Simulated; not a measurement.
**Run, BAu**

input.yaml

```yaml
crystal:
  lattice:
    - [2.93696602, -0.00174226, -0.00153432]
    - [-0.00174226, 2.93788863, 2.624e-05]
    - [-0.00153432, 2.624e-05, 2.94057873]
  atoms:
    - { symbol: Au, position: [0.033104, 0.025797, 0.025547] }
    - { symbol: B, position: [0.489488, 0.468083, 0.454505] }
kpoints:
  mp_grid: { grid: [6, 6, 6], shift: [0.0, 0.5, 0.0] }
magnetization:
  spin_polarized: false
scf:
  occupations: { method: fermi_dirac }
  lower_state_search: "off"
  max_iter: 200
hamiltonian:
  pseudopotentials: { kind: paw }
  xc: r2scan
basis:
  ecutwfc: 500
  fft_grid_basis: typed
output:
  forces: true
  stress: true
  eigenvalues: true
  bader: true
  populations: true
  elf: true
  write_potential: true
  volumetric_format: npy
  dos:
    e_range: [-12, 8]
    de: 0.05
    projected: { site_lists: { Au: [Au], B: [B] } }
checkpoint:
  read: saved_state
```

The run starts from an earlier solution of this cell. 

Parts of the output:

```
Free energy (F): -13317.2630 eV
Harris-Foulkes:  -13317.2630 eV  (|F-HF|=1.14e-7)
Internal energy: -13317.2388 eV  (E = F + TS)
E sigma→0 (E₀):  -13317.2509 eV
Entropy (-TS):   -0.0242 eV (-12.099 meV/atom)
Fermi energy:    17.5718 eV
--- Per-component energies (eV) ---
  E_band       = -275.0599
  E_kinetic    = 644.5031
  E_local      = -2094.7747  (includes V_loc(G=0)·N_el)
  E_nonlocal   = 87.2266
  E_hartree    = 893.2822
  E_xc         = -247.4588
  E_vxc        = -345.6293  (∫ρ·V_xc dr)
  E_paw        = -9809.7519  (= ΣΔE_a)
  E_vpaw       = -375.9689  (= ΣTr[D̂ρ^β])
  E_aug_tail   = 0.0007  (compensation charges beyond the density's cutoff)
  E_vtau       = 23.0196  (kinetic-family band-sum trace: ∫τ·v_τ [+ j·A + Jᵃ·Aᵃ] dr)
  E_ewald      = -2790.0714
  E_core_change = -0.1948  (= ΣΔE_core)
  E_smearing   = -0.0242  (= −TS)
--- Forces (eV/Å), atoms counted from 1 ---
  atom   1  Au     0.0166     0.0166     0.1130
  atom   2  B     -0.0166    -0.0166    -0.1130
--- Stress (GPa, compression-positive) ---
        0.3069       1.6333       1.4388
        1.6333       2.0479       2.2344
        1.4388       2.2344      -0.6907
  P = ⅓ Tr σ = 0.5547 GPa (5.547 kbar)
--- Löwdin populations: 2 sites ---
  site symbol       q [e]
     0     Au     18.0903
     1      B      3.7979
  spilling = 0.0051 (of n_electrons = 22.0000)
--- Bader charges: 2 sites ---
  site symbol  charge [e]  shift [e]
     0     Au     -0.1300     0.0008
     1      B      0.1300     0.0008
```

Origin: a known structure type with other elements, at an estimated volume, so it need not be a known compound. Caveats: the k mesh is coarse if the cell is a metal.

Run time: the run behind this (2 atoms in its input) took 32 s on one thread (processor not recorded). The program was a development build.
